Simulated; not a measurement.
**What DFT gives for CaIn**

```
Ca In
1.0
     0.00000    3.03215    3.03215
     3.03215    0.00000    3.03215
     3.03215    3.03215    0.00000
Ca In
1 1
Cartesian
  0.0000 0.0000 0.0000
  3.0321 3.0321 3.0321
```

Level: PBE, no spin polarisation; 420 eV; 10×10×10 Γ-centred mesh; methfessel-paxton occupations (width 0.1934 eV); the program, fixed geometry.

Describe some of the short contacts.

Ca–In at 3.03 Å: least valence density 0.13 e/Å³ and ELF 0.10 there. Both are smooth PAW fields, read partly inside the augmentation spheres.

Is the cell too large or too small?

The pressure is 8.0 GPa (compression positive), so with the atoms held at these fractions the cell would first expand.

What happens at the Fermi level?

It is a metal, with about 1.4 states/eV a cell as the mean within 0.25 eV of the Fermi level.

Is it stable against the elements?

0.02 eV an atom against the elements' usual phases (free molecules for gases, crystals otherwise, with no correction for O₂ or N₂), too near zero to call. Relaxing would lower it.

Which element gives electrons and which takes them?

Bader charges in e: Ca +1.18, In -1.18. In the mean Ca gives up most and In takes most.

Origin: a known structure type with other elements, at an estimated volume, so it need not be a known compound. Caveats: wide smearing.

Time and hardware: the run behind this (2 atoms in its input) took 9.6 s (wall time) on one thread (processor not recorded). The program was a development build.
